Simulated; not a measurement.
## Thickness series of a ZrC/ZnO/Hf junction

Wanted: T(E), the conductance and its decay constant for ZrC/ZnO/Hf. The lower electrode is ZrC rock salt(111), the upper one Hf hcp(0001); the barrier is ZnO wurtzite(0001) (whole bilayers). In the first transport cell, after relaxation, the nearest pair of electrode and barrier is C–O at 1.41 Å, along the normal, at the lower face and Hf–Zn at 2.97 Å, at a slant, at the upper one. All share a net of side 3.31 Å, which strains the lower electrode by -0.6 %, the upper one by +3.4 % and the barrier by +0.6 %, against typed lattice constants near PBE's. The first steps treat the bulk electrodes alone.

Method: PBE DFT, plane waves, PAW files, in the first sound run; inputs show where later runs differ.

Report form: the programs' logs are mostly left out.

## Step 1: Starting point

Symmetry: R-3m, No. 166, trigonal system. The conventional cell has a = 3.310 Å, b = 3.310 Å, c = 8.193 Å, α = 90.00°, β = 90.00°, γ = 120.00°. Nearest to Zr lie 6 C at 2.35 Å. C has 6 Zr at 2.35 Å nearest. Farther neighbours are not listed.

## Step 2: Layer spacing of the electrode, 6 atoms, electrode ZrC rock salt(111)

The electrode is held to the junction's net and relaxed along the normal; its spacing is used for the ideal lead layers.

Contents of input.yaml:

```yaml
crystal:
  lattice:
    - [3.31, 0.0, 0.0]
    - [-1.655, 2.8665440865, 0.0]
    - [0.0, 0.0, 8.1930630822]
  atoms:
    - { symbol: Zr, position: [0.0, 0.0, 0.0] }
    - { symbol: C, position: [0.3333333333, 0.6666666667, 0.1666666667] }
    - { symbol: Zr, position: [0.6666666667, 0.3333333333, 0.3333333333] }
    - { symbol: C, position: [0.0, 0.0, 0.5] }
    - { symbol: Zr, position: [0.3333333333, 0.6666666667, 0.6666666667] }
    - { symbol: C, position: [0.6666666667, 0.3333333333, 0.8333333333] }
kpoints:
  mp_grid: { grid: [12, 12, 4] }
scf:
  occupations: { method: fermi_dirac, width: 0.1 }
  max_iter: 150
hamiltonian:
  xc: pbe
relax:
  f_tol: 0.01
  max_steps: 40
  cell: { fix: [a, b, angles] }
```

Started as:

```
$ dft run input.yaml --threads 4 --pin off --max-ram 10240MiB --backend cpu --events-out ev --progress --plain --runs-dir out
```

Run time: 7.7 s. Hardware: 4 threads of Arm Neoverse V1, shared host; peak memory 0.48 GiB.

Relaxation path:

```csv
step,energy less that of the first step (eV),largest force component (eV/Å),pressure (GPa),volume (Å³)
1,0.0000,0.0000,1.66,77.74
2,0.0000,0.0000,2.38,77.50
3,-0.0003,0.0000,1.93,77.65
4*,-0.0001,0.0000,1.92,77.65
```

Relaxation steps marked * repeat the geometry before them on a plane-wave basis chosen anew for their cell, so energy and pressure can jump there. Relaxation step 2 was tried and not accepted.

Forces are held to the 36 operations that the run works with; a distortion that breaks them can't arise in this run.

```csv
"conventional cell, symmetrised",before,after,change
a (Å),3.310,3.310,-0.0 %
b (Å),3.310,3.310,-0.0 %
c (Å),8.193,8.184,-0.1 %
volume (Å³/atom),12.96,12.94,-0.1 %
```

Final coordinates:

```xyz
6
Lattice="3.3100 0.0000 0.0000 -1.6550 2.8665 0.0000 0.0000 0.0000 8.1837" Properties=species:S:1:pos:R:3 pbc="T T T"
Zr    0.0000    0.0000    0.0000
C     0.0000    1.9110    1.3639
Zr    1.6550    0.9555    2.7279
C     0.0000    0.0000    4.0918
Zr    0.0000    1.9110    5.4558
C     1.6550    0.9555    6.8197
```

This step gave:

```yaml
free_energy: -13309.4935 eV
fermi_energy: 14.93 eV
pressure: 1.925 GPa
```

## Step 3: Layer spacing of the electrode, 2 atoms, electrode Hf hcp(0001)

System of this step: Hf. It takes space group P6_3/mmc (No. 194, hexagonal). The conventional cell has a = 3.310 Å, b = 3.310 Å, c = 4.928 Å, α = 90.00°, β = 90.00°, γ = 120.00°. Nearest to Hf lie 12 Hf at 3.12 to 3.31 Å.

input.yaml, the sections that differ from step 2:

```yaml
crystal:
  lattice:
    - [3.31, 0.0, 0.0]
    - [-1.655, 2.8665440865, 0.0]
    - [0.0, 0.0, 4.928484375]
  atoms:
    - { symbol: Hf, position: [0.0, 0.0, 0.0] }
    - { symbol: Hf, position: [0.3333333333, 0.6666666667, 0.5] }
kpoints:
  mp_grid: { grid: [12, 12, 6] }
# scf, hamiltonian, relax: as in step 2
```

It took 5.2 s on 4 threads; peak memory 0.41 GiB.

Step by step:

```csv
step,energy less that of the first step (eV),largest force component (eV/Å),pressure (GPa),volume (Å³)
1,0.0000,0.0000,-3.31,46.76
2,-0.0004,0.0000,-4.44,47.29
3,-0.0011,0.0000,-3.98,47.07
4*,-0.0011,0.0000,-3.98,47.07
```

Relaxation steps marked * repeat the geometry before them on a plane-wave basis chosen anew for their cell, so energy and pressure can jump there.

Forces are held to the 24 operations that the run works with; a distortion that breaks them can't arise in this run.

```csv
"conventional cell, symmetrised",before,after,change
a (Å),3.310,3.310,-0.0 %
b (Å),3.310,3.310,-0.0 %
c (Å),4.928,4.961,+0.7 %
volume (Å³/atom),23.38,23.54,+0.7 %
```

The relaxed structure:

```xyz
2
Lattice="3.3100 0.0000 0.0000 -1.6550 2.8665 0.0000 0.0000 0.0000 4.9610" Properties=species:S:1:pos:R:3 pbc="T T T"
Hf    0.0000    0.0000    0.0000
Hf    0.0000    1.9110    2.4805
```

Numbers from this step:

- free energy: -31442.6925 eV
- Fermi energy: 18.82 eV
- pressure: -3.977 GPa

## Step 4: Relaxing the interfaces

System of this step: ZrC/ZnO/Hf. The cell holds 16 atoms: 2 Zr, 2 C, 4 O, 4 Zn and 4 Hf. Cell: a = 3.310 Å, b = 3.310 Å, c = 39.847 Å, α = 90.0°, β = 90.0°, γ = 120.0°. Vacuum lies along c.

Tunnelling depends exponentially on distance, so the interfaces are relaxed first. A short slab in vacuum serves: only the barrier and the layers next to it are taken over, and later cells can add or drop layers in the barrier's middle. The dipole correction removes the field that unlike faces would set up across the vacuum.

Contents of input.yaml:

```yaml
crystal:
  lattice:
    - [3.31, 0.0, 0.0]
    - [-1.655, 2.8665440865, 0.0]
    - [0.0, 0.0, 39.8471758386]
  atoms:
    - { symbol: Zr, position: [0.33333333, 0.66666667, 0.2007670514] }
    - { symbol: C, position: [0.66666667, 0.33333333, 0.2350357413] }
    - { symbol: Zr, position: [0.0, 0.0, 0.2693044313] }
    - { symbol: C, position: [0.33333333, 0.66666667, 0.3035731212] }
    - { symbol: O, position: [0.33333333, 0.66666667, 0.3404640669] }
    - { symbol: Zn, position: [0.66666667, 0.33333333, 0.3563571284] }
    - { symbol: O, position: [0.66666667, 0.33333333, 0.4066851566] }
    - { symbol: Zn, position: [0.33333333, 0.66666667, 0.4225782181] }
    - { symbol: O, position: [0.33333333, 0.66666667, 0.4729062463] }
    - { symbol: Zn, position: [0.66666667, 0.33333333, 0.4887993078] }
    - { symbol: O, position: [0.66666667, 0.33333333, 0.5391273359] }
    - { symbol: Zn, position: [0.33333333, 0.66666667, 0.5550203974] }
    - { symbol: Hf, position: [0.66666667, 0.33333333, 0.6137059594] }
    - { symbol: Hf, position: [0.33333333, 0.66666667, 0.6755482891] }
    - { symbol: Hf, position: [0.66666667, 0.33333333, 0.7373906189] }
    - { symbol: Hf, position: [0.33333333, 0.66666667, 0.7992329486] }
kpoints:
  mp_grid: { grid: [8, 8, 1] }
scf:
  occupations: { method: fermi_dirac, width: 0.1 }
  max_iter: 150
hamiltonian:
  xc: pbe
efield:
  axis: 3
  dipole_correction: true
relax:
  f_tol: 0.04
  max_steps: 60
output:
  forces: true
```

Run time: 97 s. Hardware: 4 threads; peak memory 1.4 GiB.

Relaxation path:

```csv
step,energy less that of the first step (eV),largest force component (eV/Å)
1,0.0000,1.4268
2,-0.1287,1.2656
3,-0.2522,0.5268
4,-0.2741,0.4388
5,-0.2915,0.1671
6,-0.2932,0.1216
7,-0.2978,0.0382
8,-0.2978,0.0385
```

Forces are held to the 6 operations that the run works with; a distortion that breaks them can't arise in this run.

The atoms that moved most (Å):

```csv
atom,dx,dy,dz,length
Zr3,0.000,0.000,-0.185,0.185
C2,0.000,0.000,-0.168,0.168
Hf15,0.000,0.000,0.166,0.166
Zn12,0.000,0.000,0.156,0.156
O5,0.000,0.000,-0.145,0.145
Hf13,0.000,0.000,0.091,0.091
C4,0.000,0.000,-0.087,0.087
Zn10,0.000,0.000,0.061,0.061
```

Numbers from this step:

* free energy: -87299.3704 eV
* Fermi energy: 7.630 eV

The largest force component on a free atom ends at 0.038 eV/Å. At one or more of this run's solves the program warned of density in the dipole ramp over its bound, where dipole, forces and levels can be off.

## Step 5: T(E) of the junction

This step: PBE DFT, plane waves, PAW files; ballistic transmission by layer matching between semi-infinite leads.

System of this step: ZrC/ZnO/Hf. The cell holds 34 atoms: 8 C, 7 Zr, 4 O, 4 Zn and 11 Hf. Cell: a = 3.310 Å, b = 3.310 Å, c = 70.466 Å, α = 90.0°, β = 90.0°, γ = 120.0°. Regions: left electrode, 15 atoms (8 C and 7 Zr); barrier, 8 atoms (4 O and 4 Zn); right electrode, 11 atoms (11 Hf). Vacuum lies along c.

The relaxed core is set between ideal electrode layers (this cell holds 8 atomic planes between the electrodes; where that differs from the relaxed slab, whole periods were copied in or cut out without a new relaxation), which the solver continues as semi-infinite leads. A wide energy window on a coarse mesh (12×12) shows where the Fermi level lies against the barrier's bands; the projected density of states shows how far the metals' states reach in.

Contents of input.yaml:

```yaml
crystal:
  lattice:
    - [3.31, 0.0, 0.0]
    - [-1.655, 2.8665440865, 0.0]
    - [0.0, 0.0, 70.4659716957]
  atoms:
    - { symbol: C, position: [0.66666667, 0.33333333, 0.0993387281] }
    - { symbol: Zr, position: [0.0, 0.0, 0.1186948191] }
    - { symbol: C, position: [0.33333333, 0.66666667, 0.1380509101] }
    - { symbol: Zr, position: [0.66666667, 0.33333333, 0.1574070011] }
    - { symbol: C, position: [0.0, 0.0, 0.1767630921] }
    - { symbol: Zr, position: [0.33333333, 0.66666667, 0.1961191831] }
    - { symbol: C, position: [0.66666667, 0.33333333, 0.2154752741] }
    - { symbol: Zr, position: [0.0, 0.0, 0.234831365] }
[... 22 atom lines left out ...]
    - { symbol: Hf, position: [0.33333333, 0.66666667, 0.7950564334] }
    - { symbol: Hf, position: [0.66666667, 0.33333333, 0.8302580463] }
    - { symbol: Hf, position: [0.33333333, 0.66666667, 0.8654596591] }
    - { symbol: Hf, position: [0.66666667, 0.33333333, 0.9006612719] }
kpoints:
  mp_grid: { grid: [12, 12, 1] }
scf:
  occupations: { method: fermi_dirac, width: 0.1 }
  max_iter: 150
hamiltonian:
  xc: pbe
output:
  transmission:
    kmesh: [12, 12]
    e_range: [-4, 2]
    de: 0.1
    leads: [[6, 8], [28, 30]]
  dos: { projected: true, e_range: [-6, 5], de: 0.05 }
  write_potential: true
  write_density: true
  volumetric_format: npy
  elf: true
```

The job ended after 7.4 min (4 threads; peak memory 6.2 GiB; 29 min of CPU time).

This step gave:

```yaml
free_energy: -219779.6962 eV
fermi_energy: 11.76 eV
level_to_which_the_leads_are_filled: 0 eV from the Fermi level
transmission_at_the_fermi_level_a_spin_zone_mean: 0.001620
channels_of_the_lower_lead: 0.25
channels_of_the_upper_lead: 0.7778
potential_step_in_the_lower_lead: 43 meV
potential_step_in_the_upper_lead: 13.5 meV
```

One spin. Table of transmission, zone mean by energy, zero at the Fermi level:

```csv
energy (eV),"transmission, zone mean"
-4.00,0.0630
-3.70,0.157
-3.40,0.0465
-3.30,0.0898
-3.10,0.0740
-2.90,0.0748
-2.60,0.00712
-2.30,0.00107
-2.00,2.6e-4
-1.70,1.7e-4
-1.40,0.00120
-1.10,4.5e-4
-0.90,5.4e-4
-0.60,5.2e-5
-0.30,0.00980
0.00,0.00162
0.30,3.6e-4
0.60,0.00412
0.90,0.0145
1.10,0.0498
1.20,0.0777
1.40,0.0635
1.70,0.0242
2.00,0.00382
```

One spin. Table of open channels, zone mean by energy, zero at the Fermi level:

```csv
energy (eV),lower lead,upper lead
-4.00,0.944,0.590
-3.80,0.944,0.590
-3.70,0.986,0.632
-3.50,0.986,0.674
-3.40,1.07,0.833
-3.20,0.903,0.812
-3.00,0.882,0.896
-2.90,0.917,0.854
-2.70,1.38,0.771
-2.50,1.83,0.833
-2.40,2.21,0.792
-2.20,2.12,0.583
-2.10,1.96,0.5
-1.90,1.77,0.354
-1.70,1.58,0.618
-1.60,1.38,0.618
-1.40,1.42,1.09
-1.20,1.08,1.40
-1.10,1.08,1.31
-0.90,0.833,1.58
-0.80,0.833,1.5
-0.60,0.667,1
-0.40,0.542,0.417
-0.30,0.417,0.5
-0.10,0.333,0.611
0.00,0.25,0.778
0.10,0.292,0.694
0.20,0.542,0.792
0.40,0.458,0.792
0.50,0.542,1.20
0.70,0.667,1.15
0.90,0.785,1.44
1.00,0.861,1.39
1.20,0.958,1.02
1.40,0.958,1.35
1.50,1.04,1.15
1.70,1.21,1.06
1.80,1.29,1.06
2.00,1.29,1.10
```

Transmission over k1 and k2. At 0.0000 eV from the Fermi level.

Ten even steps from '0' (0.00 × 1e-2) to '9' (3.89 × 1e-2):
```
000000000000
000000000000
000000000000
000000000000
000009900000
000009090000
000000990000
000000000000
000000000000
000000000000
000000000000
000000000000
```
Columns: k1 (b1) from -0.5 to 0.417; rows upwards: k2 (b2) from -0.5 to 0.417.

Open channels of the lower lead over k1 and k2. At 0.0000 eV from the Fermi level.

Ten even steps from '_' (0.00) to '@' (3.00):
```
__--________--__________
____--______--__________
______--____--__________
________________________
__________****__________
--------__**@@**__------
____________****________
________________________
____________--____--____
____________--______--__
____________--________--
--__________--__________
```
Columns: k1 (b1) from -0.5 to 0.417; rows upwards: k2 (b2) from -0.5 to 0.417.

Open channels of the upper lead over k1 and k2. At 0.0000 eV from the Fermi level.

Values, 12 rows by 12 columns:
```
0.00 0.00 0.00 0.00 0.00 0.00 0.00 0.00 2.00 2.00 2.00 2.00
2.00 0.00 0.00 0.00 0.00 0.00 0.00 0.00 2.00 2.00 2.00 2.00
2.00 0.00 0.00 0.00 0.00 0.00 0.00 0.00 0.00 2.00 2.00 2.00
2.00 0.00 0.00 0.00 2.00 2.00 2.00 0.00 0.00 0.00 2.00 2.00
0.00 0.00 0.00 0.00 2.00 2.00 2.00 2.00 0.00 0.00 0.00 0.00
0.00 0.00 0.00 0.00 2.00 2.00 0.00 2.00 2.00 0.00 0.00 0.00
0.00 0.00 0.00 0.00 0.00 2.00 2.00 2.00 2.00 0.00 0.00 0.00
2.00 2.00 2.00 0.00 0.00 0.00 2.00 2.00 2.00 0.00 0.00 0.00
2.00 2.00 2.00 2.00 0.00 0.00 0.00 0.00 0.00 0.00 0.00 0.00
2.00 2.00 2.00 2.00 2.00 0.00 0.00 0.00 0.00 0.00 0.00 0.00
0.00 2.00 2.00 2.00 2.00 0.00 0.00 0.00 0.00 0.00 0.00 0.00
0.00 0.00 2.00 2.00 2.00 0.00 0.00 0.00 2.00 2.00 2.00 0.00
```
Columns: k1 (b1) from -0.5 to 0.417; rows upwards: k2 (b2) from -0.5 to 0.417.

Projected DOS an atom over height of the atomic layer and energy from the Fermi level. Layers: C Zr C Zr C Zr C Zr C Zr C Zr C Zr C O Zn O Zn O Zn O Zn Hf Hf Hf Hf Hf Hf Hf Hf Hf Hf Hf; projections on atoms miss part of the total, and the computed bands can run out at the top of the range; a column is the mean of 3 neighbouring layers, the last of those left over.

Values in states/eV, 22 rows by 12 columns, each cell a mean:
```
0.35 0.70 0.42 0.71 0.40 0.10 0.14 0.17 0.77 0.83 0.76 0.52
0.36 0.72 0.41 0.72 0.40 0.09 0.16 0.21 0.52 0.61 0.51 0.56
0.38 0.62 0.38 0.65 0.42 0.10 0.17 0.28 0.55 0.57 0.54 0.73
0.44 0.59 0.41 0.61 0.43 0.16 0.21 0.37 0.58 0.60 0.65 1.30
0.35 0.52 0.37 0.52 0.40 0.20 0.19 0.45 0.57 0.52 0.59 1.24
0.27 0.43 0.29 0.42 0.32 0.17 0.14 0.48 0.74 0.66 0.79 1.40
0.23 0.41 0.27 0.37 0.30 0.14 0.10 0.33 1.09 1.13 1.07 0.82
0.18 0.30 0.23 0.28 0.25 0.12 0.06 0.62 1.76 1.68 1.79 1.63
0.23 0.19 0.20 0.28 0.29 0.09 0.04 0.52 1.55 1.65 1.47 1.85
1.12 0.22 0.17 0.19 0.59 0.15 0.03 0.27 1.09 1.26 1.17 1.77
0.63 0.15 0.20 0.14 0.70 0.15 0.04 0.67 0.71 0.61 0.68 1.84
0.59 0.20 0.27 0.20 0.36 0.07 0.04 0.57 1.41 1.38 1.41 1.38
0.57 0.42 0.44 0.39 0.40 0.06 0.01 0.50 1.18 1.21 1.19 1.24
0.82 0.67 0.70 0.67 0.63 0.08 0.09 0.38 0.89 0.95 0.88 0.51
1.27 1.76 2.02 1.66 1.01 0.08 0.47 0.89 0.92 0.88 0.92 0.81
0.71 0.98 1.00 1.13 0.83 0.25 0.86 0.78 0.65 0.64 0.65 0.59
0.43 0.44 0.39 0.40 0.32 0.52 0.97 0.61 0.71 0.72 0.72 0.45
0.38 0.51 0.53 0.51 0.36 0.55 0.68 0.57 0.40 0.40 0.39 0.35
0.20 0.41 0.38 0.42 0.22 0.64 0.49 0.31 0.28 0.30 0.27 0.23
0.06 0.19 0.18 0.18 0.11 0.53 0.65 0.63 0.22 0.23 0.23 0.19
0.00 0.02 0.03 0.02 0.15 0.83 0.75 0.35 0.15 0.15 0.15 0.12
0.00 0.00 0.00 0.01 0.46 0.96 2.53 2.43 0.13 0.14 0.14 0.08
```
Columns: height of the atomic layer (Å) from 8.36 to 63.5 (not evenly spaced); rows upwards: energy from the Fermi level (eV) from -6 to 5.

Electrostatic potential energy in the ca plane at fractional y = 0.333, with atoms of C and Zr and Zn and O and Hf within 0.2 Å of it. With pseudopotentials it is smooth inside the atoms' cores, unlike the true potential.

Ten even steps from '0' (-33 eV) to '9' (15 eV), each cell a mean:
```
79998888888888899999986568998899999986579998
48999998513899999999862125862379999842137852
27999997100699999999840004730049999730026710
37999998301799999999851014840159999731026830
68999898756898999999974347986689999964358986
89998778999887899999988788999989999998889999
99987667899866789999999999999888899999999999
99987667899865689999999999999877899999999999
99988778999876789999999899999988999999999999
```
Columns run along c (16.0 Å, from fractional 0.28 to 0.51 of the cell; values clipped at the 3rd and 97th percentile), rows up along a (3.3 Å). Atoms in or near the plane, at fractional coordinates: C at (0.33, 0.67), Zn at (0.40, 0.67), O at (0.43, 0.67), Zn at (0.48, 0.67), O at (0.51, 0.67).

Valence density in the ca plane at fractional y = 0.333, with atoms of C and Zr and Zn and O and Hf within 0.2 Å of it. It is the smooth field of the valence electrons, not physical close to the nuclei.

Values in e/Å³, 5 rows by 16 columns, each cell a mean:
```
 1  1  0  0  2  1  1  0  1  5  0  0  0  2  5  0
 4  2  0  2 15  2  4  0  5 20  1  0  0  7 18  0
 1  1  0  1  2  1  1  0  1  5  0  0  0  2  5  0
 0  0  0  0  0  0  0  0  0  0  0  1  0  0  0  0
 0  0  0  0  0  0  0  0  0  0  0  1  0  0  0  0
```
Columns run along c (16.0 Å, from fractional 0.42 to 0.65 of the cell), rows up along a (3.3 Å). Atoms in or near the plane, at fractional coordinates: O at (0.43, 0.67), Zn at (0.48, 0.67), O at (0.51, 0.67), Hf at (0.55, 0.67), Hf at (0.62, 0.67).

ELF in the ca plane at fractional y = 0.333, with atoms of C and Zr and Zn and O and Hf within 0.2 Å of it. It is the smooth field of the valence electrons, not physical close to the nuclei.

Ten even steps from '0' (0.00) to '9' (0.83), each cell a mean:
```
47863100111111258852121246522432223313563133
79997200111001389995211599952476665337997325
88588400110000397587201799972589886349999536
78798300110001388796201699972588776348998426
68985200111111279974111378732454344325885224
24532111232111135531233223223322212322332233
01111112455310001111235422244212322343223442
00111212466410000112235533355213321354334541
12211111343211012211234211124312212332112332
```
Columns run along c (16.0 Å, from fractional 0.42 to 0.65 of the cell), rows up along a (3.3 Å). Atoms in or near the plane, at fractional coordinates: O at (0.43, 0.67), Zn at (0.48, 0.67), O at (0.51, 0.67), Hf at (0.55, 0.67), Hf at (0.62, 0.67).

At the Fermi level the transmission is 0.0016, as a zone mean for one spin on this coarse mesh. At the Fermi level the layers of this cell's barrier hold from 0.014 to 0.22 states an eV and atom. In the worse lead the potential repeats within 43 meV, which the program flags as too much for a lead, so G carries that doubt.

[end of part 1 of 2]

[Logs are printed without paths, hosts, clocks, repeated set-up lines and the standing remarks that a program may print on its own settings, such as how far it seeks lower states.]

[Hosts, paths, dates, database ids (printed as entryN), source tags and the programs' standing remarks are cut or masked in the printed files.]
